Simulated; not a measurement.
CdS in the zincblende structure, relaxed with r2SCAN, was run in a PAW code under altered settings. All numbers are computed, without spin polarisation but where a row says otherwise.

```yaml
crystal:
  lattice:
    - [0.00000, 2.93921, 2.93921]
    - [2.93921, 0.00000, 2.93921]
    - [2.93921, 2.93921, 0.00000]
  atoms:
    - { symbol: Cd, position: [0.00000, 0.00000, 0.00000] }
    - { symbol: S, position: [0.25000, 0.25000, 0.25000] }
```

The base run's other keys:
```yaml
kpoints:
  mp_grid: { grid: [4, 4, 4] }
hamiltonian:
  xc: hse06
scf:
  occupations: { method: fixed }
  n_extra_bands: 4
```

It takes 12 iterations with 965 plane waves at 420 eV and 8 k points, and leaves a mean stress of +0.36 GPa. The gap over this mesh is 2.118 eV.

Outcomes, with energy and stress as changes against the base:
```tsv
setting	outcome	ΔF (meV/atom)	Δ mean stress (GPa)	gap on the mesh (eV)	iterations
PBE hybrid, exx coeff 0.75, unscreened	converged	–	-2.1	6.525	17
hamiltonian.xc: lc_wpbe	converged	–	-2.6	7.025	14
PBE hybrid, exx coeff 0.5, omega 0.5 1/Å	converged	–	-0.1	2.179	14
PBE hybrid, exx coeff 0.05, omega 0.3 1/Å	converged	–	+1.0	1.245	9
scf.convergence.dr2_threshold: 0.0001	converged, warned	0.0	0.0	2.118	12
scf.max_iter: 3	not converged	–	–	–	7
```
A dash marks a value that wasn't obtained or can't be compared. Stress is positive in compression.

- PBE hybrid, exx coeff 0.75, unscreened. That is 75 % exact exchange, at all ranges, against HSE06's 25 % screened at 0.208 1/Å. The mean stress moves by -2.1 GPa and the gap on the mesh by +4.406 eV (to 6.525). Totals of different functionals aren't comparable.
- hamiltonian.xc: lc_wpbe. The mean stress moves by -2.6 GPa and the gap on the mesh by +4.906 eV (to 7.025). It's another functional on the same cell, so totals aren't comparable.
- PBE hybrid, exx coeff 0.5, omega 0.5 1/Å. That is 50 % exact exchange, screened with ω = 0.5 1/Å, against HSE06's 25 % screened at 0.208 1/Å. The mean stress moves by -0.1 GPa and the gap on the mesh by +0.060 eV (to 2.179). Totals of different functionals aren't comparable.
- PBE hybrid, exx coeff 0.05, omega 0.3 1/Å. That is 5 % exact exchange, screened with ω = 0.3 1/Å, against HSE06's 25 % screened at 0.208 1/Å. The mean stress moves by +1.0 GPa and the gap on the mesh by -0.874 eV (to 1.245). Totals of different functionals aren't comparable.
- scf.convergence.dr2_threshold: 0.0001. It converges in 12 iterations, as the base does. Even so loose a threshold leaves the results unchanged here, which can't be counted on. Warned: force scf threshold loose.
- scf.max_iter: 3. No converged result was reached. It stopped after 7 iterations; the base needs 12. Nothing that it printed is a property of the solid. Error: did not converge after 3 iterations: dr2 = 3.19e-5 (threshold 1.00e-7), under the density mixer `msr1`, which `scf.mixing.algorithm: auto` chose by the deck's other keys (type `scf.mixing.algorithm: msr1` to keep it); this is the SCF of exchange-loop cycle 2 […]

Within 1 meV an atom, 0.1 GPa and 0.005 eV of the base stay: scf.convergence.dr2_threshold: 0.0001.

The runs are scalar-relativistic, without spin-orbit coupling.

The meshes of the hybrids are coarse, so their gaps aren't converged to the digits shown.

Run times: 7 timed runs behind this (inputs of 2 atoms; 1 unconverged or failed) lasted 6.2 to 20 s of wall time each (median 13 s), on 4 threads (processor not recorded). For example: HSE06 single point, 13 s. Launch command: `dft run input.yaml --threads 4 --pin off --max-ram 3686MiB --backend cpu --events-out ev --progress --plain --runs-dir out`. The program was a development build.
